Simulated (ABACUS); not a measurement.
TiP:

```xyz
2
Lattice="0.0000 2.7753 2.7753 2.7753 0.0000 2.7753 2.7753 2.7753 0.0000" Properties=species:S:1:pos:R:3 pbc="T T T"
Ti    2.7753    2.7753    2.7753
P     1.3877    1.3877    1.3877
```

The cell was built by a generator and needn't be a form met in nature.

Base run:

- Program: ABACUS 3.10.1
- Functional: SCAN
- Potentials or basis: SG15 ONCV 1.2 PBE
- Cutoff: 1143 eV
- Density cutoff: 4572 eV
- Basis: plane waves
- k mesh: 6 × 6 × 6
- Occupations: fermi-dirac, width 0.05 eV
- Spin: no spin polarisation

Its results: band gap on the k mesh none (metal or under the smearing width); pressure -1.3 GPa.

Task: After a change of settings the same cell gave: band gap on the k mesh none (metal or under the smearing width); pressure 0.0 GPa. Which change was it?
A. functional from SCAN to LDA
B. functional from SCAN to TPSS
C. functional from SCAN to PBEsol

Result: B.

Caveats: the potentials were made for another functional, which shifts forces and pressure.

Wall time of the runs with 2 atoms in the input: LDA band structure, 14 s; PBEsol band structure, 16 s; TPSS band structure, 35 s; SCAN band structure, 47 s. They ran on 4 MPI ranks of AMD EPYC 7571. Each time covers all that its run computed. The hosts were shared with other jobs.
